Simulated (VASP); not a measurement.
**VASP 6.6.1, r²SCAN single-point calculation, K2S (strained antifluorite)**

INCAR

```
IBRION = -1
PREC = Accurate
ISMEAR = 0
NELM = 120
SIGMA = 0.01
LWAVE = .FALSE.
ISIF = 2
NBANDS = 19
ALGO = Normal
EDIFF = 1E-7
NSW = 0
ENCUT = 520
LASPH = .TRUE.
LREAL = .FALSE.
LCHARG = .FALSE.
METAGGA = R2SCAN
```

KPOINTS

```
KPOINTS created by Atomic Simulation Environment
0
Gamma
6 6 6
0 0 0
```

KPOINTS_OPT

```
special points
7
Reciprocal
0.0000000000 0.0000000000 0.0000000000 1
0.5000000000 0.0000000000 0.5000000000 1
0.6250000000 0.2500000000 0.6250000000 1
0.3750000000 0.3750000000 0.7500000000 1
0.5000000000 0.5000000000 0.5000000000 1
0.5000000000 0.2500000000 0.7500000000 1
0.0000000000 0.5000000000 0.5000000000 1
```

POSCAR

```
S  K
 1.0000000000000000
     0.0000000000000000    3.7949555038999998    3.6400545432999998
     3.7949555038999998    0.0000000000000000    3.6400545432999998
     3.7949555038999998    3.7949555038999998    0.0000000000000000
 S   K
   1   2
Cartesian
  0.0000000000000000  0.0000000000000000  0.0000000000000000
  1.8974777519499999  1.8974777519499999  1.8200272716499997
  5.6924332558500010  5.6924332558500010  5.4600818149499997
```

VASP ran with the recommended PBE PAW datasets (24 valence electrons in the cell).

Command

```
mpirun -np 1 vasp_std
```

OSZICAR

```
N       E                     dE             d eps       ncg     rms          rms(c)
DAV:   1     0.136928423871E+03    0.13693E+03   -0.11036E+04  1140   0.110E+03
DAV:   2    -0.171376412084E+02   -0.15407E+03   -0.15005E+03  1299   0.313E+02
DAV:   3    -0.305009072060E+02   -0.13363E+02   -0.13309E+02  2056   0.679E+01
DAV:   4    -0.309004867154E+02   -0.39958E+00   -0.39917E+00  1725   0.114E+01
DAV:   5    -0.309192062121E+02   -0.18719E-01   -0.18717E-01  1799   0.159E+00    0.532E+00
DAV:   6    -0.238434817603E+02    0.70757E+01   -0.32752E+00  1714   0.144E+01    0.350E+00
DAV:   7    -0.237546262650E+02    0.88855E-01   -0.18640E+00  1450   0.510E+00    0.334E+00
DAV:   8    -0.237793619852E+02   -0.24736E-01   -0.11143E-01  1374   0.165E+00    0.223E+00
DAV:   9    -0.237976655323E+02   -0.18304E-01   -0.38179E-02  1248   0.151E+00    0.778E-01
DAV:  10    -0.237977673828E+02   -0.10185E-03   -0.12191E-03  2106   0.180E-01    0.484E-01
DAV:  11    -0.237994555421E+02   -0.16882E-02   -0.33366E-03  1260   0.340E-01    0.127E-01
DAV:  12    -0.237992680041E+02    0.18754E-03   -0.75851E-04  1514   0.879E-02    0.669E-02
DAV:  13    -0.237992805564E+02   -0.12552E-04   -0.15706E-04  1392   0.372E-02    0.142E-02
DAV:  14    -0.237992756821E+02    0.48743E-05   -0.41261E-05  1308   0.227E-02    0.178E-02
DAV:  15    -0.237992756648E+02    0.17233E-07   -0.86183E-07  1479   0.560E-03
   1 F= -.23799276E+02 E0= -.23799276E+02  d E =-.377042E-20
       N       E                     dE             ncg
DAV:   1    -0.244312865541E+03   -0.48262E+04      266
DAV:   2    -0.134695502051E+04   -0.11026E+04      284
DAV:   3    -0.143438258372E+04   -0.87428E+02      500
DAV:   4    -0.143675537888E+04   -0.23728E+01      377
DAV:   5    -0.143688102614E+04   -0.12565E+00      436
DAV:   6    -0.143688211546E+04   -0.10893E-02      385
DAV:   7    -0.143688214693E+04   -0.31478E-04      444
DAV:   8    -0.143688214807E+04   -0.11362E-05      401
DAV:   9    -0.143688214811E+04   -0.44816E-07      340
```

From OUTCAR

```
k-points           NKPTS =     30   k-points in BZ     NKDIM =     30   number of bands    NBANDS=     19

   NELECT =      24.0000    total number of electrons

   dimension x,y,z NGX =    40 NGY =   40 NGZ =   40
   dimension x,y,z NGXF=    80 NGYF=   80 NGZF=   80

  energy-cutoff  :      520.00
  volume of cell :      104.85
      direct lattice vectors                 reciprocal lattice vectors
     0.000000000  3.794955504  3.640054543    -0.131753850  0.131753850  0.137360579
     3.794955504  0.000000000  3.640054543     0.131753850 -0.131753850  0.137360579
     3.794955504  3.794955504  0.000000000     0.131753850  0.131753850 -0.137360579

 k-points in reciprocal lattice and weights: KPOINTS created by Atomic Simulation Env
   0.00000000  0.00000000  0.00000000       0.005
   0.16666667  0.00000000  0.00000000       0.037
   0.33333333  0.00000000  0.00000000       0.037
   0.50000000  0.00000000  0.00000000       0.019
   0.16666667  0.16666667  0.00000000       0.009
   0.33333333  0.16666667  0.00000000       0.037
   0.50000000  0.16666667  0.00000000       0.037
  -0.33333333  0.16666667  0.00000000       0.037
   ...

 E-fermi :  -0.6220

 k-point     1 :       0.0000    0.0000    0.0000
  band No.  band energies     occupation
      1     -31.2440      2.00000
      2     -31.1722      2.00000
      3     -14.1183      2.00000
      4     -14.0197      2.00000
      5     -14.0197      2.00000
      6     -13.8468      2.00000
      7     -13.8468      2.00000
      8     -13.8242      2.00000
      9     -10.7265      2.00000
     10      -0.8868      2.00000
     11      -0.8868      2.00000
     12      -0.8480      2.00000
     13       1.9676      0.00000
     14       5.1407      0.00000
     15       5.3093      0.00000
     16       7.0045      0.00000
     17       7.0045      0.00000
     18       7.5027      0.00000
     19       8.1751      0.00000

 k-point     2 :       0.1667    0.0000    0.0000
  band No.  band energies     occupation
      1     -31.2389      2.00000
      2     -31.1768      2.00000
      3     -14.1030      2.00000
      4     -14.0141      2.00000
      5     -14.0099      2.00000
      6     -13.8781      2.00000
      7     -13.8601      2.00000
      8     -13.8488      2.00000
      9     -10.6796      2.00000
     10      -1.0377      2.00000
     11      -0.8624      2.00000
     12      -0.8286      2.00000
     13       2.4893      0.00000
     14       5.1596      0.00000
     15       5.3316      0.00000
     16       6.5610      0.00000
     17       7.2399      0.00000
     18       7.4917      0.00000
     19       7.7254      0.00000

 k-point     3 :       0.3333    0.0000    0.0000
  band No.  band energies     occupation
      1     -31.2254      2.00000
      2     -31.1895      2.00000
      3     -14.0660      2.00000
      4     -14.0024      2.00000
      5     -13.9821      2.00000
      6     -13.9425      2.00000
      7     -13.8997      2.00000
      8     -13.8952      2.00000
      9     -10.5907      2.00000
     10      -1.2349      2.00000
     11      -0.8137      2.00000
     12      -0.7653      2.00000
     13       3.4829      0.00000
     14       5.2797      0.00000
     15       5.4155      0.00000
     16       5.6400      0.00000
     17       7.3559      0.00000
     18       7.4620      0.00000
     19       7.5247      0.00000

 k-point     4 :       0.5000    0.0000    0.0000
  band No.  band energies     occupation
      1     -31.2073      2.00000
      2     -31.2072      2.00000
      3     -14.0462      2.00000
      4     -13.9891      2.00000
      5     -13.9576      2.00000
      6     -13.9495      2.00000
      7     -13.9453      2.00000
      8     -13.9356      2.00000
      9     -10.5485      2.00000
     10      -1.2940      2.00000
     11      -0.7895      2.00000
     12      -0.7331      2.00000
     13       4.1849      0.00000
     14       4.7390      0.00000
     15       5.3880      0.00000
     16       5.6174      0.00000
     17       7.3749      0.00000
     18       7.5195      0.00000
     19       7.5523      0.00000

 k-point     5 :       0.1667    0.1667    0.0000
  band No.  band energies     occupation
      1     -31.2357      2.00000
      2     -31.1799      2.00000
      3     -14.0365      2.00000
      4     -14.0365      2.00000
      5     -14.0346      2.00000
      6     -13.9467      2.00000
      7     -13.8362      2.00000
      8     -13.8362      2.00000
      9     -10.6664      2.00000
     10      -1.0764      2.00000
     11      -0.8483      2.00000
     12      -0.8483      2.00000
     13       2.6841      0.00000
     14       5.1314      0.00000
     15       5.3857      0.00000
     16       7.0443      0.00000
     17       7.0443      0.00000
     18       7.1739      0.00000
     19       7.2602      0.00000

 k-point     6 :       0.3333    0.1667    0.0000
  band No.  band energies     occupation
      1     -31.2246      2.00000
      2     -31.1902      2.00000
      3     -14.0682      2.00000
      4     -14.0382      2.00000
      5     -14.0342      2.00000
      6     -13.9542      2.00000
      7     -13.8482      2.00000
      8     -13.8412      2.00000
      9     -10.5955      2.00000
     10      -1.2168      2.00000
     11      -0.8194      2.00000
     12      -0.8062      2.00000
     13       3.3916      0.00000
     14       5.0238      0.00000
     15       5.5934      0.00000
     16       6.2276      0.00000
     17       6.7757      0.00000
     18       7.1587      0.00000
     19       7.8662      0.00000

 k-point     7 :       0.5000    0.1667    0.0000
  band No.  band energies     occupation
      1     -31.2090      2.00000
      2     -31.2052      2.00000
      3     -14.1438      2.00000
      4     -14.0357      2.00000
      5     -14.0121      2.00000
      6     -13.8882      2.00000
      7     -13.8761      2.00000
      8     -13.8712      2.00000
      9     -10.5401      2.00000
     10      -1.2313      2.00000
     11      -0.8328      2.00000
     12      -0.7782      2.00000
     13       3.7352      0.00000
     14       5.0954      0.00000
     15       5.6484      0.00000
     16       5.7644      0.00000
     17       6.9909      0.00000
     18       7.0597      0.00000
     19       7.9864      0.00000

 k-point     8 :      -0.3333    0.1667    0.0000
  band No.  band energies     occupation
      1     -31.2211      2.00000
      2     -31.1933      2.00000
      3     -14.1677      2.00000
      4     -14.0112      2.00000
      5     -13.9640      2.00000
      6     -13.9314      2.00000
      7     -13.9167      2.00000
      8     -13.8244      2.00000
      9     -10.5517      2.00000
     10      -1.2025      2.00000
     11      -0.8391      2.00000
     12      -0.7921      2.00000
     13       3.6646      0.00000
     14       4.9633      0.00000
     15       5.3750      0.00000
     16       6.1102      0.00000
     17       6.9971      0.00000
     18       7.1137      0.00000
     19       7.6996      0.00000

 k-point     9 :      -0.1667    0.1667    0.0000
  band No.  band energies     occupation
      1     -31.2335      2.00000
      2     -31.1816      2.00000
      3     -14.1491      2.00000
      4     -13.9769      2.00000
      5     -13.9667      2.00000
      6     -13.9488      2.00000
      7     -13.9074      2.00000
      8     -13.8110      2.00000
      9     -10.6202      2.00000
     10      -1.1490      2.00000
     11      -0.8341      2.00000
     12      -0.8135      2.00000
     13       3.0872      0.00000
     14       5.1017      0.00000
     15       5.1223      0.00000
     16       6.4730      0.00000
     17       6.9894      0.00000
     18       7.4937      0.00000
     19       7.5630      0.00000

 k-point    10 :       0.3333    0.3333    0.0000
  band No.  band energies     occupation
      1     -31.2189      2.00000
      2     -31.1953      2.00000
      3     -14.1757      2.00000
      4     -14.0697      2.00000
      5     -14.0696      2.00000
      6     -13.8627      2.00000
      7     -13.8152      2.00000
      8     -13.8152      2.00000
      9     -10.5606      2.00000
     10      -1.3062      2.00000
     11      -0.7770      2.00000
     12      -0.7770      2.00000
     13       3.3511      0.00000
     14       5.2288      0.00000
     15       5.6399      0.00000
     16       6.0321      0.00000
     17       7.1130      0.00000
     18       7.1130      0.00000
     19       7.8940      0.00000

 ...

  Total       -0.6051928     -0.6051928     -0.0003484      0.0000000      0.0000000      0.0000000
  in kB       -9.2481120     -9.2481120     -0.0053245      0.0000000      0.0000000      0.0000000
  external PRESSURE =      -6.1671828 kB  Pullay stress =       0.0000000 kB

 POSITION                                       TOTAL-FORCE (eV/Angst)
 -----------------------------------------------------------------------------------
      0.00000      0.00000      0.00000         0.000000     -0.000000      0.000000
      1.89748      1.89748      1.82003         0.000000      0.000000      0.000000
      5.69243      5.69243      5.46008        -0.000000     -0.000000     -0.000000
 -----------------------------------------------------------------------------------
    total drift:                               -0.000000     -0.000000      0.000000

  FREE ENERGIE OF THE ION-ELECTRON SYSTEM (eV)
  ---------------------------------------------------
  free  energy   TOTEN  =       -23.7992756648 eV

  energy  without entropy=      -23.7992756648  energy(sigma->0) =      -23.79927566
```

```yaml
gap_between_bands_v_and_c: 2.65 eV
least_direct_gap: 2.82 eV
pressure: -0.6 GPa
```

Band v is the last that the valence electrons fill when counted band by band, and c is the next.

The run took about 1.9 min on one core of a shared host (Intel Xeon 6975P-C) and held 0.29 GiB at most.
